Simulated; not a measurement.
All numbers below come from DFT PBE, scalar-relativistic, plane waves, PAW. All cells share a 420 eV cutoff and Γ-centred k meshes spaced at most about 0.3 Å⁻¹ (about 0.25 or finer for metals, 2π included). No spin polarisation in the final relaxations.

All energies are static (0 K, no zero-point motion).

Two relaxed structures of GaAg₃S₂:

A.

```cif
data_structure
_symmetry_space_group_name_H-M 'P6/mmm'
_symmetry_Int_Tables_number 191
_cell_length_a 5.5302
_cell_length_b 5.5302
_cell_length_c 7.3789
_cell_angle_alpha 90.000
_cell_angle_beta 90.000
_cell_angle_gamma 120.000
_cell_volume 195.43
loop_
_atom_site_label
_atom_site_type_symbol
_atom_site_symmetry_multiplicity
_atom_site_Wyckoff_symbol
_atom_site_fract_x
_atom_site_fract_y
_atom_site_fract_z
_atom_site_occupancy
Ga1 Ga 1 b 0.00000 0.00000 0.50000 1
Ag1 Ag 3 f 0.50000 0.00000 0.00000 1
S1 S 2 e 0.00000 0.00000 0.21361 1
```

B.

```cif
data_structure
_symmetry_space_group_name_H-M 'P-6m2'
_symmetry_Int_Tables_number 187
_cell_length_a 4.5395
_cell_length_b 4.5395
_cell_length_c 6.6322
_cell_angle_alpha 90.000
_cell_angle_beta 90.000
_cell_angle_gamma 120.000
_cell_volume 118.36
loop_
_atom_site_label
_atom_site_type_symbol
_atom_site_symmetry_multiplicity
_atom_site_Wyckoff_symbol
_atom_site_fract_x
_atom_site_fract_y
_atom_site_fract_z
_atom_site_occupancy
Ga1 Ga 1 a 0.00000 0.00000 0.00000 1
Ag1 Ag 1 b 0.00000 0.00000 0.50000 1
Ag2 Ag 1 c 0.33333 0.66667 0.00000 1
Ag3 Ag 1 d 0.33333 0.66667 0.50000 1
S1 S 2 i 0.66667 0.33333 0.25302 1
```

Task: Which would you expect to be lower, and how large is the difference?

Result: They are level within the accuracy (5 meV/atom apart, with A the lower in these runs). A has space group P6/mmm (No. 191), 32.6 Å³/atom and no gap on its mesh; B has space group P-6m2 (No. 187), 19.7 Å³/atom and no gap. Counting S atoms around Ag and Ga (those within 1.25 times the shortest such distance or 1.15 times the sum of covalent radii; the shortest distance is added where it is long for a bond), A has Ga 2, Ag 4 from 3.2 Å and B has Ga 6 from 3.1 Å, Ag 6 from 3.1 Å. Even the lower one lies +0.33 eV/atom against the reference forms of the elements (uncorrected), so neither is stable at this level. Both come from invented guesses. A third cell relaxed alike, in P6/mmm, lies 213 meV/atom below the lower of the two.

For metals, differences of a few meV/atom aren't resolved. Cells relaxed within their symmetry can be saddle points.

Run times: 3 of the runs behind this (PBE cell relaxation; inputs of 6 atoms) took 31 s to 3.6 min of wall time each, on one thread of AMD EPYC 7R13 (Zen 3). Launch command: `dft run input.yaml --threads 1 --pin off --max-ram 2560MiB --backend cpu --events-out ev --progress --plain --runs-dir out`. The hosts were shared with other jobs. The program was a development build.
